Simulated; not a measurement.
## zincblende-structured LaN

Computed with an electronic-structure code (plane waves, PAW, 420 eV cutoff): PBE, scalar-relativistic, no spin polarisation, 10×10×10 k-mesh, Gaussian smearing of 0.05 eV; PAW files: the program's generated set soft_2.

```cif
data_structure
_symmetry_space_group_name_H-M 'F-43m'
_symmetry_Int_Tables_number 216
_cell_length_a 5.6129
_cell_length_b 5.6129
_cell_length_c 5.6129
_cell_angle_alpha 90.000
_cell_angle_beta 90.000
_cell_angle_gamma 90.000
_cell_volume 176.83
loop_
_atom_site_label
_atom_site_type_symbol
_atom_site_symmetry_multiplicity
_atom_site_Wyckoff_symbol
_atom_site_fract_x
_atom_site_fract_y
_atom_site_fract_z
_atom_site_occupancy
La1 La 4 a 0.00000 0.00000 0.00000 1
N1 N 4 d 0.25000 0.25000 0.75000 1
```

This is a trial structure; measured cells of the compound in the Crystallography Open Database are in space group Fm-3m (rock salt).

The cell above was scaled in volume, its shape and atoms being fixed by the lattice's symmetry. Energies are counted from the cell above.

The cell is relaxed to zero pressure at this level.

```json
{"V (Å³/atom)": "20.89", "ΔE (meV/atom)": "19.6", "P (GPa)": "5.4", "gap on the mesh (eV)": "1.20"}
{"V (Å³/atom)": "21.22", "ΔE (meV/atom)": "10.1", "P (GPa)": "3.8", "gap on the mesh (eV)": "1.19"}
{"V (Å³/atom)": "21.66", "ΔE (meV/atom)": "?", "P (GPa)": "?", "gap on the mesh (eV)": "?"}
{"V (Å³/atom)": "22.10", "ΔE (meV/atom)": "0.0", "P (GPa)": "0.0", "gap on the mesh (eV)": "1.17"}
{"V (Å³/atom)": "22.55", "ΔE (meV/atom)": "2.3", "P (GPa)": "-1.6", "gap on the mesh (eV)": "1.16"}
{"V (Å³/atom)": "22.99", "ΔE (meV/atom)": "9.0", "P (GPa)": "-3.1", "gap on the mesh (eV)": "1.14"}
{"V (Å³/atom)": "23.65", "ΔE (meV/atom)": "26.2", "P (GPa)": "-5.2", "gap on the mesh (eV)": "1.12"}
{"V (Å³/atom)": "24.31", "ΔE (meV/atom)": "51.2", "P (GPa)": "-6.9", "gap on the mesh (eV)": "1.10"}
```

Task: Fill in the withheld row.

Result: ΔE (meV/atom): 2.5, P (GPa): 1.8, gap on the mesh (eV): 1.18.

Task: What do the points give for the equilibrium volume, the bulk modulus and its pressure derivative (third-order Birch–Murnaghan)?

Result: V0 = 22.10 Å³/atom, B0 = 86 GPa, B0′ = 3.7.

B0·V0 = 86.2 GPa × 22.10 Å³ = 11.89 eV/atom sets the scale: near the minimum ΔE ≈ ½ B0 V0 x², with x = V/V0 − 1, and a pressure of 0.9 GPa squeezes the volume by about 1 %. At the ends of the curve: x = −5.5 % predicts 18.0 meV/atom and the run gives 19.6; x = +10.0 % predicts 59.5 meV/atom and the run gives 51.2. The lopsidedness is anharmonic: atoms resist being pushed together more than being pulled apart.

Kohn–Sham gaps of semilocal functionals lie under measured ones, often by a third or more. Spin–orbit coupling, which matters for such heavy elements, is left out.

Run times: 8 of the runs behind this (PBE single point; inputs of 2 atoms) needed 2.2 to 20 s of wall time each (median 2.3 s), on 2 threads of Arm Neoverse N1. Launch command: `dft run input.yaml --threads 2 --pin off --max-ram 2662MiB --backend cpu --events-out ev --progress --plain --runs-dir out`. The hosts were shared, and the program was a development build.
